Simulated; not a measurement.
Theory: DFT PBE, scalar-relativistic, plane waves, PAW. The final run on the 3-atom cell used 420 eV, a Γ-centred 12×12×1 mesh, 0.10 eV smearing and no spin polarisation.

Formation energies are uncorrected and count from the elements' standard states at the same level.

**Question.** Suggest a trial structure for a two-dimensional metal that holds Hf and 1 more element, with a formation energy near −0.82 eV/atom and about 4.6 Å² per atom, in a cell of 3 atoms.

**Answer.** HfTe₂, layer group p-3m1 (No. 72). This is a two-dimensional sheet: the third axis spans vacuum and isn't periodic. Hf at height 1.77 Å has 6 Te at 2.90 Å; Te at height 3.54 Å has 3 Hf at 2.90 Å.

```xyz
3
Lattice="3.9818 0.0000 0.0000 -1.9909 3.4483 0.0000 0.0000 0.0000 30.2607" Properties=species:S:1:pos:R:3 pbc="T T F"
Hf    0.0000    0.0000    9.0000
Te    1.9909    1.1494   10.7687
Te    0.0000    2.2989    7.2313
```

| Property | Result |
| --- | --- |
| Area per atom | 4.58 Å² |
| Thickness between the outermost nuclei | 3.54 Å |
| Energy over the elements | −0.82 eV/atom |
| Gap on the 12×12×1 mesh of the 3-atom cell | 0 eV (a metal) |

It was reached by relaxing an invented guess, and it needn't be the stable form of this composition. The answer needn't be unique; the calculation gave this one.

Spin–orbit coupling, which can matter for Hf and Te, is left out. The reference form of Te is held partly by dispersion forces, which this level lacks. A structure relaxed within its symmetry needn't be a true minimum.

Wall-clock times with 3 atoms in the input, where recorded: PBE single point, 18 s; PBE cell relaxation (2 runs), 1.9 to 3.9 min each. They ran on one thread of Arm Neoverse N1. Launch command: `dft run input.yaml --threads 1 --pin off --max-ram 2048MiB --backend cpu --events-out ev --progress --plain --runs-dir out`. This isn't a like-for-like benchmark. The hosts were shared with other jobs. The program was a development build.
